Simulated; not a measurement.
# TlGa (P1): convergence with wavefunction cutoff

Aim: find how far wavefunction cutoff must go before the results for TlGa settle, at PBE. This setting moves, with any that are tied to it; all else stays.

Everything below comes from runs of the program. Logs are shortened: lines on timing, memory, paths and dates and some standing lists are left out, and cuts for length are marked.

**1. The cell of the first run**

The typed cell holds 2 atoms: a = 4.278 Å, b = 4.278 Å, c = 4.278 Å, α = 60.00°, β = 60.00°, γ = 60.00°.

The cell was built by a generator and needn't be a form met in nature.

The cell isn't the ideal one: atoms moved at random, drawn with an rms of 0.05 Å.

**2. With wavefunction cutoff 400 eV**

File input.yaml:

```yaml
crystal:
  lattice:
    - [0.0, 3.02488488, 3.02488488]
    - [3.02488488, 0.0, 3.02488488]
    - [3.02488488, 3.02488488, 0.0]
  atoms:
    - { symbol: Tl, position: [-0.001297, -0.004393, -0.001797] }
    - { symbol: Ga, position: [0.499316, 0.497898, 0.503876] }
hamiltonian:
  xc: pbe
  pseudopotentials: { kind: nc, accuracy: standard }
kpoints:
  mp_grid: { grid: [6, 6, 6] }
scf:
  occupations: { method: gaussian, width: 0.1 }
output:
  forces: true
  stress: true
  eigenvalues: true
basis:
  ecutwfc: "400 eV"
```

Potentials or basis: PseudoDojo standard (PBE files).

Run with:

```sh
> dft run input.yaml --threads 2 --pin off --max-ram 5632MiB --backend cpu --events-out ev --progress --plain --runs-dir out
```

The log of the run:

```text
Warning: basis.ecutwfc = 400 eV is below the records' recommended 1088.45545 eV, and the density's cutoff is lower with it unless basis.ecutrho_ratio is high enough to keep the records' density cutoff: compare with a run at a higher cutoff
Warning: RAYON_NUM_THREADS=2 ignored (pool sized by the plan → 2); use --threads N
Engine: dft, x86_64-unknown-linux-gnu
Pseudopotentials: kind: nc
Pseudopotential: Tl, nc, valence charge 13, recommended cutoff 820 eV (normal), Tl.nc.paw (PseudoDojo's, or run here from an input of PseudoDojo's; its table is named by hamiltonian.pseudopotentials.accuracy)
Pseudopotential: Ga, nc, valence charge 13, recommended cutoff 1088.45545 eV (normal), Ga.nc.paw (PseudoDojo's, or run here from an input of PseudoDojo's; its table is named by hamiltonian.pseudopotentials.accuracy)
Functional definition: PBE
  parameter kappa = 0.804
  parameter beta = 0.06672455060314922
  exchange = pbe_x(kappa = kappa, mu = beta*pi^2/3)
  correlation = pbe_c(beta = beta)
Crystal: 2 atoms, lattice volume = 55.355 Å³
Basis set: ecut = 400 eV, 965 PW (Γ), exchange–correlation on 60×60×60 points (8 copies of the dense FFT grid, shifted against one another)
Bands: 17, of which v1, the nominal top of the filled ones, is band 13 counted from 1 (12 counted from 0)
Symmetry: 1 space group operations
Space group: P1 (ITA 1), of the structure as read, at distance tolerance 3.8e-5 Å
k-points: 112 of 216 (time reversal used)
Non-local potential: Tl, projectors of the file, l = 0: 3, l = 1: 2, l = 2: 2, l = 3: 1
Non-local potential: Ga, projectors of the file, l = 0: 2, l = 1: 2, l = 2: 2
Initial density: superposition of atomic densities (chi_scale 0.1, normalization cell, long waves kept (reshape's long-wave potential 0.00 eV rms))
Initial wavefunctions: pseudopotential atomic-orbital guess
Functional: x = pbe(κ = 0.804, μ = 0.2195149727645171), c = pbe(β = 0.06672455060314922)
SCF iter   1: F=—  HF=-3624.984584 eV  |F-HF|=—  |Δ(HF+E_count)|=         —  Δρ=5.62e-1  dr2=6.33e1  ethr=3.10e-3  ⟨swp⟩=5.2  Hψ=10257  notcnv=0
preconditioner: auto → none  [insulator: Δε(μ)=0.349 eV  Ē_g=11.147 eV  σ=0.100 eV  W_gap=0.61  n_scr=14 (ndim 8)  ℏωp=25.4 eV  f_vac=0.005  D(μ)=2.26/eV (n_scr^D=14)  ε∞_Penn≈6.2]
SCF iter   2: F=—  HF=-3598.064598 eV  |F-HF|=—  |Δ(HF+E_count)|=    2.69e1  Δρ=2.16e-1  dr2=5.70e0  ethr=3.10e-3  ⟨swp⟩=4.0  Hψ=7055  notcnv=0  defer=28
SCF iter   3: F=—  HF=-3596.023725 eV  |F-HF|=—  |Δ(HF+E_count)|=    2.04e0  Δρ=8.68e-2  dr2=7.04e-1  ethr=3.10e-3  ⟨swp⟩=3.2  Hψ=5124  notcnv=0  defer=28
SCF iter   4: F=—  HF=-3595.810473 eV  |F-HF|=—  |Δ(HF+E_count)|=   2.13e-1  Δρ=1.63e-2  dr2=3.31e-2  ethr=2.71e-3  ⟨swp⟩=3.0  Hψ=4634  notcnv=0  defer=28
SCF iter   5: F=—  HF=-3595.804040 eV  |F-HF|=—  |Δ(HF+E_count)|=   6.43e-3  Δρ=3.78e-3  dr2=2.03e-3  ethr=1.27e-4  ⟨swp⟩=2.1  Hψ=2766  notcnv=0  defer=28
SCF iter   6: F=—  HF=-3595.803958 eV  |F-HF|=—  |Δ(HF+E_count)|=   8.23e-5  Δρ=6.74e-4  dr2=8.60e-5  ethr=7.79e-6  ⟨swp⟩=2.4  Hψ=2716  notcnv=0  defer=28
SCF iter   7: F=—  HF=-3595.803912 eV  |F-HF|=—  |Δ(HF+E_count)|=   4.64e-5  Δρ=2.05e-4  dr2=2.00e-5  ethr=3.31e-7  ⟨swp⟩=2.1  Hψ=2801  notcnv=0  defer=28
SCF iter   8: F=—  HF=-3595.803906 eV  |F-HF|=—  |Δ(HF+E_count)|=   5.84e-6  Δρ=1.72e-5  dr2=1.00e-7  ethr=3.85e-10  ⟨swp⟩=8.2  Hψ=12525  notcnv=0
SCF iter   9: F=-3595.803906 eV  HF=-3595.803906 eV  |F-HF|=5.42e-9  |Δ(HF+E_count)|=   1.89e-8  Δρ=6.78e-6  dr2=9.19e-9  ethr=3.85e-10  ⟨swp⟩=4.1  Hψ=6741  notcnv=0
SCF 1 converged in 9 iterations: F = -3595.803906 eV  dr2 = 9.19e-9
SCF converged after 9 iterations
Free energy (F): -3595.803906 eV
Harris-Foulkes:  -3595.803906 eV  (|F-HF|=5.42e-9)
Internal energy: -3595.794436 eV  (E = F + TS)
E sigma→0 (E₀):  -3595.799171 eV
Entropy (-TS):   -0.009470 eV (-4.735 meV/atom)
Fermi energy:    8.735481 eV
--- Per-component energies (eV) ---
  E_band       = -68.514319
  E_kinetic    = 2182.699852
  E_local      = -2414.367146  (includes V_loc(G=0)·N_el)
  E_nonlocal   = -854.645469
  E_hartree    = 812.337995
  E_xc         = -1039.288715
  E_vxc        = -606.879097  (∫ρ·V_xc dr)
  E_ewald      = -2282.530953
  E_smearing   = -0.009470  (= −TS)
  E_closure    = 0.000000  (closes the sum)
  Σ components = -3595.803906   (vs F -3595.803906, Δ=0.00e0)
--- Forces (eV/Å), atoms counted from 1 ---
  atom   1  Tl     0.11542117     0.09136087     0.04236379
  atom   2  Ga    -0.11530154    -0.09123834    -0.04237319
  max |Σ_I F_I| component: 1.23e-4 eV/Å
--- Stress (GPa, compression-positive) ---
       -2.661106      -0.029206      -0.013522
       -0.029206      -2.660545      -0.010689
       -0.013522      -0.010689      -2.659690
  P = ⅓ Tr σ = -2.6604 GPa (-26.604 kbar)
--- Band table (eV; the first three rows and the last of 112) ---
  k-point 0: bands = ["-6.1981", "-6.1975", "-5.7247", "-5.7246", "-5.7242", "-2.5212", "-2.5205", "-2.4792", "-2.4791", "-2.4789", "-1.0268", "8.1929", "10.5679", "10.5693", "10.5704", "16.1563", "16.1594"]
  k-point 1: bands = ["-6.8732", "-6.8731", "-6.3598", "-6.1676", "-6.1675", "-2.6172", "-2.6167", "-2.5326", "-2.5109", "-2.5107", "-0.6859", "6.6186", "10.6822", "10.6847", "11.4523", "14.6873", "15.1169"]
  k-point 2: bands = ["-7.0403", "-7.0397", "-6.5787", "-6.2393", "-6.2389", "-2.6049", "-2.6042", "-2.5745", "-2.5256", "-2.5255", "0.3341", "4.2119", "11.0636", "11.0670", "11.9136", "13.2794", "13.5304"]
  k-point 111: bands = ["-7.5733", "-7.5732", "-6.7134", "-6.7132", "-6.0502", "-2.6782", "-2.6780", "-2.5730", "-2.5729", "-2.5235", "1.7826", "2.2489", "11.4888", "11.4935", "11.9671", "12.6166", "12.6225"]
```

It took 4.9 s on 2 threads of Intel Xeon Platinum 8259CL at 2.50GHz (Skylake/Cascade Lake), shared host; peak memory 0.39 GiB.

Results:

| Quantity | Value |
| --- | --- |
| Free energy | -3595.8039 eV |
| Pressure | -2.7 GPa |
| Largest force | 0.153 eV/Å |
| Band gap on the k mesh | none (metal or under the smearing width) |

**3. With wavefunction cutoff 500 eV**

Changes to input.yaml since step 2:

```diff
@@ -20,2 +20,2 @@
 basis:
-  ecutwfc: "400 eV"
+  ecutwfc: "500 eV"
```

Potentials or basis: PseudoDojo standard (PBE files).

Run with:

```sh
> dft run input.yaml --threads 2 --pin off --max-ram 5632MiB --backend cpu --events-out ev --progress --plain --runs-dir out
```

Wall time 6.4 s (2 threads of Intel Xeon Platinum 8259CL at 2.50GHz (Skylake/Cascade Lake), shared host); peak memory 0.42 GiB.

Results:

```
Free energy            : -3674.5602 eV
Pressure               : -1.2 GPa
Largest force          : 0.053 eV/Å
Band gap on the k mesh : none (metal or under the smearing width)
```

**4. With wavefunction cutoff 600 eV**

Changes to input.yaml since step 3:

```diff
@@ -20,2 +20,2 @@
 basis:
-  ecutwfc: "500 eV"
+  ecutwfc: "600 eV"
```

Run with:

```sh
> dft run input.yaml --threads 2 --pin off --max-ram 5632MiB --backend cpu --events-out ev --progress --plain --runs-dir out
```

Run time: 6.9 s. Hardware: 2 threads of Intel Xeon Platinum 8259CL at 2.50GHz (Skylake/Cascade Lake), shared host; peak memory 0.44 GiB.

What came out:

```yaml
Free_energy: -3710.7747 eV
Pressure: -1.5 GPa
Largest_force: 0.084 eV/Å
Band_gap_on_the_k_mesh: none (metal or under the smearing width)
```

**5. With wavefunction cutoff 700 eV**

Changes to input.yaml since step 4:

```diff
@@ -20,2 +20,2 @@
 basis:
-  ecutwfc: "600 eV"
+  ecutwfc: "700 eV"
```

Run with:

```sh
> dft run input.yaml --threads 2 --pin off --max-ram 5632MiB --backend cpu --events-out ev --progress --plain --runs-dir out
```

Run time: 7.8 s. Hardware: 2 threads of Intel Xeon Platinum 8259CL at 2.50GHz (Skylake/Cascade Lake), shared host; peak memory 0.5 GiB.

What came out:

```
Free energy            : -3724.2129 eV
Pressure               : -1.0 GPa
Largest force          : 0.072 eV/Å
Band gap on the k mesh : none (metal or under the smearing width)
```

**6. With wavefunction cutoff 850 eV**

Changes to input.yaml since step 5:

```diff
@@ -20,2 +20,2 @@
 basis:
-  ecutwfc: "700 eV"
+  ecutwfc: "850 eV"
```

Potentials or basis: PseudoDojo standard (PBE files).

Run with:

```sh
> dft run input.yaml --threads 2 --pin off --max-ram 5632MiB --backend cpu --events-out ev --progress --plain --runs-dir out
```

Run time: 9.3 s. Hardware: 2 threads of Intel Xeon Platinum 8259CL at 2.50GHz (Skylake/Cascade Lake), shared host; peak memory 0.51 GiB.

The run converged. Its results:

```yaml
Free_energy: -3728.4117 eV
Pressure: -0.8 GPa
Largest_force: 0.074 eV/Å
Band_gap_on_the_k_mesh: none (metal or under the smearing width)
```

**7. With wavefunction cutoff 1000 eV**

Changes to input.yaml since step 6:

```diff
@@ -20,2 +20,2 @@
 basis:
-  ecutwfc: "850 eV"
+  ecutwfc: "1000 eV"
```

Run with:

```sh
> dft run input.yaml --threads 2 --pin off --max-ram 5632MiB --backend cpu --events-out ev --progress --plain --runs-dir out
```

It took 13 s on 2 threads of Intel Xeon Platinum 8259CL at 2.50GHz (Skylake/Cascade Lake), shared host; peak memory 0.55 GiB.

It converged, with:

```yaml
Free_energy: -3728.7154 eV
Pressure: -0.8 GPa
Largest_force: 0.074 eV/Å
Band_gap_on_the_k_mesh: none (metal or under the smearing width)
```

**8. With wavefunction cutoff 1200 eV**

Changes to input.yaml since step 7:

```diff
@@ -20,2 +20,2 @@
 basis:
-  ecutwfc: "1000 eV"
+  ecutwfc: "1200 eV"
```

Run with:

```sh
> dft run input.yaml --threads 2 --pin off --max-ram 5632MiB --backend cpu --events-out ev --progress --plain --runs-dir out
```

It took 17 s on 2 threads of Intel Xeon Platinum 8259CL at 2.50GHz (Skylake/Cascade Lake), shared host; peak memory 0.65 GiB.

It converged, with:

```yaml
Free_energy: -3728.7221 eV
Pressure: -0.8 GPa
Largest_force: 0.074 eV/Å
Band_gap_on_the_k_mesh: none (metal or under the smearing width)
```

**9. With wavefunction cutoff 1400 eV**

Changes to input.yaml since step 8:

```diff
@@ -20,2 +20,2 @@
 basis:
-  ecutwfc: "1200 eV"
+  ecutwfc: "1400 eV"
```

Potentials or basis: PseudoDojo standard (PBE files).

Run with:

```sh
> dft run input.yaml --threads 2 --pin off --max-ram 5632MiB --backend cpu --events-out ev --progress --plain --runs-dir out
```

It took 20 s on 2 threads of Intel Xeon Platinum 8259CL at 2.50GHz (Skylake/Cascade Lake), shared host; peak memory 0.74 GiB.

Results (log left out):

```
Free energy            : -3728.7223 eV
Pressure               : -0.8 GPa
Largest force          : 0.074 eV/Å
Band gap on the k mesh : none (metal or under the smearing width)
```

**10. With wavefunction cutoff 1700 eV**

Changes to input.yaml since step 9:

```diff
@@ -20,2 +20,2 @@
 basis:
-  ecutwfc: "1400 eV"
+  ecutwfc: "1700 eV"
```

Run with:

```sh
> dft run input.yaml --threads 2 --pin off --max-ram 5632MiB --backend cpu --events-out ev --progress --plain --runs-dir out
```

Run time: 28 s. Hardware: 2 threads of Intel Xeon Platinum 8259CL at 2.50GHz (Skylake/Cascade Lake), shared host; peak memory 0.9 GiB.

Results (log left out):

```yaml
Free_energy: -3728.7229 eV
Pressure: -0.8 GPa
Largest_force: 0.074 eV/Å
Band_gap_on_the_k_mesh: none (metal or under the smearing width)
```

**11. Result**

| wavefunction cutoff | energy less the tightest run, at zero smearing (meV/atom) | pressure (GPa) | largest force (eV/Å) | SCF cycles | CPU time (s) | peak memory (GiB) |
| --- | --- | --- | --- | --- | --- | --- |
| 400 eV | 66459.65 | -2.66 | 0.153 | 9 | 9.4 | 0.39 |
| 500 eV | 27081.37 | -1.17 | 0.053 | 8 | 12 | 0.42 |
| 600 eV | 8974.10 | -1.55 | 0.084 | 7 | 13 | 0.44 |
| 700 eV | 2254.98 | -0.98 | 0.072 | 7 | 15 | 0.5 |
| 850 eV | 155.61 | -0.84 | 0.074 | 7 | 18 | 0.51 |
| 1000 eV | 3.76 | -0.82 | 0.074 | 7 | 24 | 0.55 |
| 1200 eV | 0.39 | -0.82 | 0.074 | 7 | 34 | 0.65 |
| 1400 eV | 0.30 | -0.82 | 0.074 | 7 | 40 | 0.74 |
| 1700 eV | 0.00 | -0.82 | 0.074 | 7 | 54 | 0.9 |

Against the tightest run, the energy stays within 1 meV/atom from 1200 eV on; the pressure stays within 0.1 GPa from 850 eV on; the largest force stays within 0.005 eV/Å from 700 eV on. The tightest run that finished is the yardstick and may itself not be fully converged.
